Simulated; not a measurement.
Ir vacancy in LaSi2Ir2, calculated

All numbers are calculated (r2SCAN, no spin polarisation, no spin-orbit coupling; PAW set soft_2, 500 eV, k-mesh 3×3×3), not measured.

The relaxed host crystal (no gap at this level of theory):

```
CELL_PARAMETERS angstrom
-2.06326 2.06326 5.18518
2.06326 -2.06326 5.18518
2.06326 2.06326 -5.18518
ATOMIC_POSITIONS crystal
La 0.00000 0.00000 0.00000
Ir 0.75000 0.25000 0.50000
Ir 0.25000 0.75000 0.50000
Si 0.37035 0.37035 0.00000
Si 0.62965 0.62965 0.00000
```

Supercell of 25 atoms, rows of the matrix [[2,1,2],[-1,1,1],[0,-2,-1]] times the cell vectors; Ir vacancy at (0.750, 0.250, 0.500) in fractions of the cell above. Atoms are relaxed at the host's cell, from a start shaken by 0.05 Å near the defect.

Distances from the empty Ir site (Å), by shell of the perfect crystal:

```
shell  perfect crystal  relaxed, charge 0
 4 Si             2.41               2.24
 4 Ir             2.92               2.96
```

```
charge  gap of the cell on the mesh (eV)
     0                              0.00
```

Formation energy of the neutral defect: 2.49 eV, taking atoms from and to the elements' standard states (no corrections for gases), so it belongs to those chemical potentials alone.

Caveats: small supercell, so energies and levels can be off by tenths of an eV; one random start near the defect, so other minima are possible.

Wall-clock times, where recorded: r2SCAN single point (25 atoms), 9.3 s; r2SCAN cell relaxation (2 runs, 5 atoms), 15 to 18 s each; r2SCAN relaxation (24 atoms), 4.2 min. They ran on 8 threads of Arm Neoverse V2. Each time covers all that its run computed. The machines were shared, and the program was a development build.
